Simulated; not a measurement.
Level of theory: DFT PBE, scalar-relativistic, plane waves, PAW. All cells share a 420 eV cutoff and Γ-centred k meshes spaced at most about 0.3 Å⁻¹ (about 0.25 or finer for metals, 2π included). Spin is collinear in cells that carry moments; the others ran without spin or lost their moments.

Temperature and zero-point effects are left out.

Two relaxed structures of ZrSc₄F₂:

1. (no moments) Space group I4/mmm (No. 139), tetragonal, a = 3.229 Å, c = 25.194 Å. Zr is surrounded by 8 Sc at 3.13 Å and 4 Zr at 3.23 Å; Sc on its first site has 4 F at 2.41 Å, 1 F at 3.16 Å, 8 Sc at 3.23–3.30 Å and 4 Sc at 3.74 Å; Sc on its second site is surrounded by 1 F at 2.18 Å, 4 Zr at 3.13 Å, 4 Sc at 3.23 Å and 4 Sc at 3.74 Å; around F lie 1 Sc at 2.18 Å and 4 Sc at 2.41 Å.

2. (parallel moments up to 0.6 μB) Space group I4/m (No. 87), tetragonal, a = 7.695 Å, c = 4.730 Å. Around Sc lie 2 F at 2.17 Å, 9 Sc at 3.27–3.63 Å, 2 Zr at 3.31 Å and 1 Zr at 3.52 Å; Zr has 8 Sc at 3.31 Å and 4 Sc at 3.52 Å; F has 4 Sc at 2.17 Å and 2 F at 2.37 Å.

Problem. Which would you expect to be lower, and how large is the difference?

Solution. Cell 2 is lower, by 41 meV/atom. Cell 1 has space group I4/mmm (No. 139), 18.8 Å³/atom and no gap on its mesh; cell 2 has space group I4/m (No. 87), 20.0 Å³/atom and no gap. Counting Sc or Zr atoms around F (for each partner element, those within 1.25 times its shortest distance or 1.15 times the sum of covalent radii, where it is the nearest in units of that sum or under 1.3), cell 1 has F 5 and cell 2 has F 4. Their magnetic states differ too, which can make part of the margin. The lower one is the more open, so pressure narrows the difference. Both come from invented guesses. The lowest form computed isn't among them: it has space group P-3m1 (No. 164), 20.9 Å³/atom and lies 100 meV/atom below the best shown.

The magnetic state reached may not be the lowest. Cells relaxed within their symmetry can be saddle points. Some structure types and database cells were kept out of the candidates from the start, so a known form may be missing.
